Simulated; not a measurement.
Put LiP in P6_3/mmc (No. 194): Li on 2a; P on 2d. A trial structure of LiP was built thus: close-packed anion layers stacked AB, with sites between them filled layer by layer (elements of the layers in order: P P).

All numbers below come from DFT PBE, scalar-relativistic, plane waves, PAW. Cutoff 420 eV, Γ-centred mesh, Gaussian smearing, no spin polarisation.

The zero of energy is the elements' standard structures at the same level; no fitted shifts are applied. The references include black phosphorus.

Problem. Which cell and coordinates does it relax to?

Solution.

Space group P6_3/mmc (No. 194). a = 3.829 Å, b = 3.829 Å, c = 4.645 Å, α = 90.00°, β = 90.00°, γ = 120.00°
| atom | site | symmetry | x | y | z |
| --- | --- | --- | --- | --- | --- |
| Li | 2a | -3m. | 0.0000 | 0.0000 | 0.0000 |
| P | 2d | -6m2 | 0.3333 | 0.6667 | 0.7500 |

It has the nickel arsenide type. Around Li lie 2 Li at 2.32 Å and 6 P at 2.50 Å; around P lie 6 Li at 2.50 Å. Another local minimum with the same sites may exist.

Problem. Where does its energy lie, and is it a metal?

Solution. The formation energy is +0.09 eV/atom and the gap on the 12×12×10 mesh of the 4-atom cell is 0 eV (a metal). A positive value: parting into the elements would lower its energy.

The last run used Gaussian smearing of 0.10 eV. The reference form of P is held partly by dispersion forces, which this level lacks. A structure relaxed within its symmetry needn't be a true minimum. Another cell of LiP relaxed alike, in P6_3/mmc, lies 0.52 eV/atom lower, so this cell isn't the stable form at this level.

Wall-clock times, where recorded: PBE single point (4 atoms), 1.2 s; PBE cell relaxation (3 runs, 4 to 8 atoms), 18 s to 1.9 min each. They ran on one thread of Intel Xeon Platinum 8259CL (Skylake/Cascade Lake). Launch command: `dft run input.yaml --threads 1 --pin off --max-ram 2048MiB --backend cpu --events-out ev --progress --plain --runs-dir out`. Each time covers all that its run computed. The hosts were shared with other jobs. The program was a development build.
